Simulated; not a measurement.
Two states of CaYbSiH

```yaml
crystal:
  lattice:
    - [4.36748, 0.03765, -0.03463]
    - [-2.15113, 3.61598, -0.02820]
    - [-0.04032, -0.06118, 4.73780]
  atoms:
    - { symbol: H, position: [0.70426, 0.36242, 0.91986] }
    - { symbol: Si, position: [0.29052, 0.60568, 0.46883] }
    - { symbol: Yb, position: [0.63846, 0.30703, 0.58259] }
    - { symbol: Ca, position: [0.03619, 0.00212, 0.96439] }
```

Method: r2SCAN; PAW, plane waves to 500 eV, 5×5×4 (shifted by 0.5, 0, 0 steps) mesh, fermi-dirac occupations (width 0.0635 eV), atoms fixed.

State A: Yb3 up (collinear spin). State B: no moments (no spin polarisation).

Problem. Which state is lower, and how do they differ?

Solution. State A is lower by 10.7 meV an atom at zero smearing; in free energy at this smearing B lies +8.0 meV an atom from A.

```csv
state,free energy (meV/atom),largest moment in a small sphere (μB),net moment (μB/cell),gap on mesh (eV),pressure (GPa),largest force (eV/Å)
A,0.0,0.44,0.78,metal,16.1,6.44
B,8.0,0.00,0.00,metal,15.7,6.45
```

Origin: a cell with some sites substituted, so it need not be a known compound. Caveats: the k mesh is coarse if the cell is a metal; atoms or cell far from equilibrium; f shells without a U or exact exchange are poorly placed.

Timing: of two timed runs behind this (inputs of 4 atoms), the shorter took 55 s of wall time and the longer 71 s, on one thread (processor not recorded). The program was a development build.
